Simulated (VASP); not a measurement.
# Ir: stacking-fault energies

Ir, Fm-3m (no. 225), 6 atoms in the cell. PBE, tilted supercell; PAW potentials Ir (PBE set).

Layers: 6; Slip plane: (111); Slip vector: 1/6<112>.

## Input

INCAR.step1:
```
  ALGO = Normal
  EDIFF = 1E-7
  EDIFFG = -0.005
  ENCUT = 320
  IBRION = 2
  ISIF = 3
  ISMEAR = 1
  KPAR = 4
  LASPH = True
  LCHARG = False
  LREAL = False
  LWAVE = False
  NELM = 100
  NSW = 30
  PREC = Accurate
  SIGMA = 0.15
```

INCAR.step2:
```
  ALGO = Normal
  EDIFF = 1E-6
  ENCUT = 340
  ISMEAR = 1
  KPAR = 4
  LASPH = True
  LCHARG = False
  LREAL = False
  LWAVE = False
  NCORE = 1
  NELM = 100
  PREC = Accurate
  SIGMA = 0.05
```

INCAR.step3, as INCAR.step2 but for:
```
+ EDIFFG = -0.02
+ IBRION = 2
+ NSW = 20
```

KPOINTS.step1:
```
k-points
0
Gamma
  15 15 15
```

KPOINTS.step2:
```
Automatic mesh
0
Gamma
  17 17 3
  0 0 0
```

POSCAR.step1:
```
Ir
1.0
    0.0000000000      1.9156000000      1.9156000000
    1.9156000000      0.0000000000      1.9156000000
    1.9156000000      1.9156000000      0.0000000000
Ir
1
Direct
    0.0000000000      0.0000000000      0.0000000000
```

POSCAR.step2:
```
Ir
1.0
    1.9346123198     -1.9346123198      0.0000000000
    0.0000000000      1.9346123198     -1.9346123198
    7.7384492793      7.7384492793      7.7384492793
Ir
6
Direct
    0.3333333330      0.6666666670      0.0833316670
    0.6666666670      0.3333333330      0.2499983330
    0.0000000000      0.0000000000      0.4166650000
    0.3333333330      0.6666666670      0.5833316670
    0.6666666670      0.3333333330      0.7499983330
    0.0000000000      0.0000000000      0.9166650000
```

POSCAR.step3:
```
Ir
1.0
    1.9346123198     -1.9346123198      0.0000000000
    0.0000000000      1.9346123198     -1.9346123198
    7.4160138927      7.8996669726      7.8996669726
Ir
6
Selective dynamics
Direct
    0.3472219440      0.6736109720      0.0833316670  F F T
    0.7083330560      0.3541665280      0.2499983330  F F T
    0.0694441670      0.0347220830      0.4166650000  F F T
    0.4305552780      0.7152776390      0.5833316670  F F T
    0.7916663890      0.3958331940      0.7499983330  F F T
    0.1527775000      0.0763887500      0.9166650000  F F T
```

POSCAR.step4:
```
Ir
1.0
    1.9346123198     -1.9346123198      0.0000000000
    0.0000000000      1.9346123198     -1.9346123198
    7.0935785060      8.0608846659      8.0608846659
Ir
6
Selective dynamics
Direct
    0.3611105560      0.6805552780      0.0833316670  F F T
    0.7499994440      0.3749997220      0.2499983330  F F T
    0.1388883330      0.0694441670      0.4166650000  F F T
    0.5277772220      0.7638886110      0.5833316670  F F T
    0.9166661110      0.4583330560      0.7499983330  F F T
    0.3055550000      0.1527775000      0.9166650000  F F T
```

POSCAR.step5:
```
Ir
1.0
    1.9346123198     -1.9346123198      0.0000000000
    0.0000000000      1.9346123198     -1.9346123198
    6.7711431194      8.2221023593      8.2221023593
Ir
6
Selective dynamics
Direct
    0.3749991670      0.6874995830      0.0833316670  F F T
    0.7916658330      0.3958329170      0.2499983330  F F T
    0.2083325000      0.1041662500      0.4166650000  F F T
    0.6249991670      0.8124995830      0.5833316670  F F T
    0.0416658330      0.5208329170      0.7499983330  F F T
    0.4583325000      0.2291662500      0.9166650000  F F T
```

POSCAR.step6:
```
Ir
1.0
    1.9346123198     -1.9346123198      0.0000000000
    0.0000000000      1.9346123198     -1.9346123198
    6.4487077327      8.3833200526      8.3833200526
Ir
6
Selective dynamics
Direct
    0.3888877780      0.6944438890      0.0833316670  F F T
    0.8333322220      0.4166661110      0.2499983330  F F T
    0.2777766670      0.1388883330      0.4166650000  F F T
    0.7222211110      0.8611105560      0.5833316670  F F T
    0.1666655560      0.5833327780      0.7499983330  F F T
    0.6111100000      0.3055550000      0.9166650000  F F T
```

Commands (each step's output is kept before the next begins):
```
cat potpaw_PBE.64/Ir/POTCAR > POTCAR
cp INCAR.step1 INCAR
cp KPOINTS.step1 KPOINTS
cp POSCAR.step1 POSCAR
mpirun -np 4 vasp_std > vasp.out
rm WAVECAR CHG
cp INCAR.step2 INCAR
cp KPOINTS.step2 KPOINTS
cp POSCAR.step2 POSCAR
mpirun -np 4 vasp_std > vasp.out
rm WAVECAR CHG
cp INCAR.step3 INCAR
cp POSCAR.step3 POSCAR
mpirun -np 4 vasp_std > vasp.out
rm WAVECAR CHG
cp POSCAR.step4 POSCAR
mpirun -np 4 vasp_std > vasp.out
rm WAVECAR CHG
cp POSCAR.step5 POSCAR
mpirun -np 4 vasp_std > vasp.out
rm WAVECAR CHG
cp POSCAR.step6 POSCAR
mpirun -np 4 vasp_std > vasp.out
```

## Result

- Stable fault (mJ/m²): 385
- Highest of the places run (mJ/m²): 683
- Fault area a cell (Å²): 6.483

Energy along the slip:

| Share of the slip vector | mJ/m² |
|---|---|
| 0.00 | 0 |
| 0.25 | 347 |
| 0.50 | 683 |
| 0.75 | 593 |
| 1.00 | 385 |

Limits: the atoms relax along the third lattice vector alone, which leans a little with the slip; the slip tilts the cell and so moves its k mesh: in metals the stable fault's energy is sure to about 30 mJ/m² alone, so a small one isn't resolved.

VASP 6.6.1 took 1435 s on 4 cores (AMD EPYC 7R43 (Zen 3)), a shared host.
